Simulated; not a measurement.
Pressure coefficients of CrSe

```cif
data_structure
_symmetry_space_group_name_H-M 'F-43m'
_symmetry_Int_Tables_number 216
_cell_length_a 5.8078
_cell_length_b 5.8078
_cell_length_c 5.8078
_cell_angle_alpha 90.000
_cell_angle_beta 90.000
_cell_angle_gamma 90.000
_cell_volume 195.90
loop_
_atom_site_label
_atom_site_type_symbol
_atom_site_symmetry_multiplicity
_atom_site_Wyckoff_symbol
_atom_site_fract_x
_atom_site_fract_y
_atom_site_fract_z
_atom_site_occupancy
Cr1 Cr 4 a 0.00000 0.00000 0.00000 1
Se1 Se 4 d 0.25000 0.25000 0.75000 1
```

The runs use the primitive cell with vectors (0.000, 2.904, 2.904), (2.904, 0.000, 2.904), (2.904, 2.904, 0.000) Å, to which the k mesh refers.

The structure comes from a relaxation in the same program, started in the zincblende type, and has space group F-43m. Whether it is a known phase or the ground state wasn't checked.

The magnetic state is the one reached from the start moments; no search over orders was made, so it needn't be the ground state.

All numbers below come from DFT, PBE, all-electron LAPW, scalar-relativistic.

The runs use a Γ-centred 10×10×10 k mesh, Fermi–Dirac smearing of 0.08 eV, basis error target 0.25 meV/atom, spin-polarised from start moments Cr1 3 μB.

The cell is scaled evenly with fractional coordinates held.

| V/V(cell) | P (GPa) | cell moment (μB) |
| --- | --- | --- |
| 0.9500 | 3.34 | 3.998 |
| 0.9750 | 1.56 | 4.000 |
| 1.0000 | 0.01 | 4.000 |
| 1.0250 | -1.34 | 4.000 |

**Question.** From the rows at 0.9750 and 1.0250, what is the bulk modulus at the cell's volume?

**Answer.** B = −ΔP/Δln V = −[(-1.34) − (1.56)]/0.05001 = 58.0 GPa.

**Question.** How does the moment scale with volume?

**Answer.** dln M/dln V = ln(4.000/4.000)/0.05001 = 0.00: the moment hardly moves, as with a saturated or integer moment.

**Question.** Predict the row at V/V(cell) = 1.0500. How far is a linear estimate of P off?

**Answer.** P = -2.52 GPa, moment 4.000 μB. The linear estimate P(cell) − B ln(V/V(cell)) = -2.82 GPa misses by 0.30 GPa, since the modulus falls on expansion.

Cost: 5 timed runs behind this (inputs of 2 atoms) needed 84 s to 1.9 min of wall time each (median 90 s), on one thread of Arm Neoverse V1. Launch command: `dft run input.yaml --threads 1 --pin off --max-ram 3072MiB --backend cpu --events-out ev --progress --plain --runs-dir out`. The hosts were shared with other jobs. The program was a development build.
